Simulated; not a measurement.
Method: DFT PBE, scalar-relativistic, plane waves, PAW. Cutoff 420 eV, Γ-centred meshes of about 0.25 Å⁻¹ or finer for metals and 0.3 Å⁻¹ for insulators (2π included), Gaussian smearing. Collinear spin where magnetic atoms keep a moment.

All energies are static (0 K, no zero-point motion).

Compare these two cells of ScF₆, each relaxed at this level.

1. (no moments)

```cif
data_structure
_symmetry_space_group_name_H-M 'P-31m'
_symmetry_Int_Tables_number 162
_cell_length_a 5.6979
_cell_length_b 5.6979
_cell_length_c 9.1056
_cell_angle_alpha 90.000
_cell_angle_beta 90.000
_cell_angle_gamma 120.000
_cell_volume 256.02
loop_
_atom_site_label
_atom_site_type_symbol
_atom_site_symmetry_multiplicity
_atom_site_Wyckoff_symbol
_atom_site_fract_x
_atom_site_fract_y
_atom_site_fract_z
_atom_site_occupancy
Sc1 Sc 2 c 0.66667 0.33333 0.00000 1
F1 F 6 k 0.45856 0.00000 0.42671 1
F2 F 6 k 0.60528 0.60528 0.11787 1
```

2. (ferromagnetic moments up to 0.5 μB)

```cif
data_structure
_symmetry_space_group_name_H-M 'P-1'
_symmetry_Int_Tables_number 2
_cell_length_a 3.2283
_cell_length_b 4.8003
_cell_length_c 8.2238
_cell_angle_alpha 95.556
_cell_angle_beta 93.840
_cell_angle_gamma 90.181
_cell_volume 126.56
loop_
_atom_site_label
_atom_site_type_symbol
_atom_site_symmetry_multiplicity
_atom_site_Wyckoff_symbol
_atom_site_fract_x
_atom_site_fract_y
_atom_site_fract_z
_atom_site_occupancy
Sc1 Sc 1 f 0.50000 0.00000 0.50000 1
F1 F 2 i 0.00790 0.55737 0.92415 1
F2 F 2 i 0.02456 0.93816 0.64548 1
F3 F 2 i 0.52084 0.41224 0.60332 1
```

Task: Which is lower in energy, and by how much?

Result: Cell 1 is lower, by 84 meV/atom. Cell 1 has space group P-31m (No. 162), 18.3 Å³/atom and a gap of 3.17 eV on its mesh; cell 2 has space group P-1 (No. 2), 18.1 Å³/atom and a gap of 0.71 eV. Counting F atoms around Sc (those within 1.25 times the shortest such distance or 1.15 times the sum of covalent radii, 1.27 where that leaves under three), cell 1 and cell 2 both have Sc 6. Cell 1 and cell 2 both hold F–F pairs. Their magnetic states differ too. Both come from trial cells of a structure search, whose lowest cell (P-1, 17.9 Å³/atom) lies 12 meV/atom below the lower of the two.

Weakly bound directions are ill-defined at this level, which has no dispersion term (P-31m, P-1), and this can change margins and order among such cells. Kohn–Sham gaps at this level usually fall short of measured ones. Another magnetic order may lie lower. Cell 1 has imaginary phonons (to 39i cm⁻¹), so it is a saddle point at this level. With atoms moved at random, cell 2 came back. Some types were kept out of the candidates beforehand, so the set may lack a known form.

Wall-clock times, where recorded: PBE cell relaxation (3 runs, 7 to 14 atoms), 36 s to 2.3 min each on 1 to 4 threads; PBE phonon run, 7.4 min on 3 threads. They ran on AMD EPYC 9R45 (Zen 5). Launch command of the longest: `dft run input.yaml --threads 3 --pin off --max-ram 7680MiB --backend cpu --events-out ev --progress --plain --runs-dir out`. This isn't a like-for-like benchmark. The hosts were shared, and the program was a development build.
